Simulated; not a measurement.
**Two states of EuPd2**

```
Pd Eu
1.0
    -0.01016    4.13123   -0.00512
     4.11097   -0.01016    0.01342
     2.03477    2.06650   -4.79161
Pd Eu
2 1
Direct
  0.76900 0.26449 0.48528
  0.18750 0.71350 0.52908
  0.95231 0.02609 0.00029
```

The numbers come from plane-wave PAW DFT: PBE, 420 eV, 5×5×4 Γ-centred k points, tetrahedron occupations. Nothing was relaxed.

State A: Eu3 up (collinear spin). State B: no moments (no spin polarisation).

**Question.** Which state is lower, and how do they differ?

**Answer.** State A is lower by 2357.0 meV an atom at zero smearing.

```csv
state,free energy (meV/atom),largest moment in a small sphere (μB),net moment (μB/cell),gap on mesh (eV),pressure (GPa),largest force (eV/Å)
A,0.0,6.70,6.92,metal,-6.1,0.74
B,2357.0,0.00,0.00,metal,-8.2,0.75
```

Origin: a strained cell with displaced atoms, so it need not be a known compound. Caveats: empty levels are not fully converged; the k mesh is coarse if the cell is a metal; forces and stress under tetrahedra may miss the slope of the energy; f shells without a U or exact exchange are poorly placed; open f shell without moments.

Time and hardware: of two timed runs behind this (inputs of 3 atoms), the shorter took 99 s of wall time and the longer 3.4 min, on one thread (processor not recorded). Launch command: `dft run input.yaml --threads 1 --pin off --max-ram 2560MiB --backend cpu --events-out ev --progress --plain --runs-dir out`. The program was a development build.
